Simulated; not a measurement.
# Equation of state of bismuth, bcc

Theory: DFT, RPBE, plane waves (420 eV) with PAW, scalar-relativistic. The PAW files were generated under PBE, with cores re-solved for the functional.

The cell is scaled uniformly from the relaxed one, with fractional coordinates and shape fixed. Energies are extrapolated to zero smearing, pressures are those at the given smearing. Magnetic state: spin not included.

```
V (Å³/atom)  E − E₀ (meV/atom)  P (GPa)
     28.660               77.4     7.71
     29.963               29.5     4.39
     31.266                5.5     1.79
     32.569                0.3    -0.27
     33.871               10.0    -1.90
     35.174               31.5    -3.19
     36.477               62.4    -4.22
```

Q: Fit a third-order Birch-Murnaghan equation.

A: V₀ = 32.33 Å³/atom, B₀ = 47 GPa, B₀′ = 4.8.

Time and hardware: 7 timed runs behind this (RPBE equation of state) took 1 to 1.8 s of wall time each (median 1.5 s), on 2 threads (processor not recorded). The program was a development build.
